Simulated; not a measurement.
Notes on YAgAs

```yaml
crystal:
  lattice:
    - [7.28643, -0.00874, -0.20022]
    - [-3.65078, 6.24844, 0.08230]
    - [-0.11868, -0.01219, 4.44159]
  atoms:
    - { symbol: Ag, position: [0.23634, 0.99100, 0.00266] }
    - { symbol: Ag, position: [0.74845, 0.73920, 0.00224] }
    - { symbol: Ag, position: [0.97787, 0.22343, 0.01386] }
    - { symbol: Y, position: [0.57889, 0.00388, 0.51041] }
    - { symbol: Y, position: [0.42572, 0.42182, 0.47797] }
    - { symbol: Y, position: [0.99372, 0.58933, 0.49378] }
    - { symbol: As, position: [0.33492, 0.65799, 0.00056] }
    - { symbol: As, position: [0.67031, 0.33623, 0.01023] }
    - { symbol: As, position: [0.00661, 0.99625, 0.52909] }
```

Level: BLYP, no spin polarisation; 420 eV; 3×3×4 Γ-centred mesh; fermi-dirac occupations (width 0.0476 eV); the program, fixed geometry.

Question: Is the cell too large or too small?

Answer: The pressure is 0.8 GPa (compression positive), so with the atoms held at these fractions the cell would first expand. The principal stresses -1.4, 1.3, 2.7 GPa differ, so its shape would change too.

Question: What happens at the Fermi level?

Answer: It is a metal, with about 7.6 states/eV a cell as the mean within 0.25 eV of the Fermi level, mostly Y d (63 %).

Question: Which atom feels the largest force, and which way?

Answer: The largest is on Y5: 0.76 eV/Å, components (-0.38, -0.51, 0.41). It makes 118° with the line to a nearest neighbour, As7 at 2.95 Å.

Question: What do density and ELF say about some of the short contacts?

Answer: Ag–As at 2.63 Å: least valence density 0.35 e/Å³ and ELF 0.28 there. Y–As at 2.91 Å: least valence density 0.25 e/Å³ and ELF 0.26 there. Ag–Ag at 3.03 Å: least valence density 0.17 e/Å³ and ELF 0.16 there. Both are smooth PAW fields, read partly inside the augmentation spheres.

Question: What is the formation energy?

Answer: -0.61 eV an atom against the elements' usual phases (free molecules for gases, crystals otherwise, with no correction for O₂ or N₂), so it is bound against them; other compounds may still compete. Relaxing would lower it.

Origin: a cell with some sites substituted, so it need not be a known compound. Caveats: many states at the Fermi level without spin polarisation, so a magnetic state may lie lower; the k mesh is coarse if the cell is a metal; forces of this functional can be a tenth off on these datasets.

The run behind this (9 atoms in its input) took 51 s of wall time on 2 threads (processor not recorded). The program was a development build.
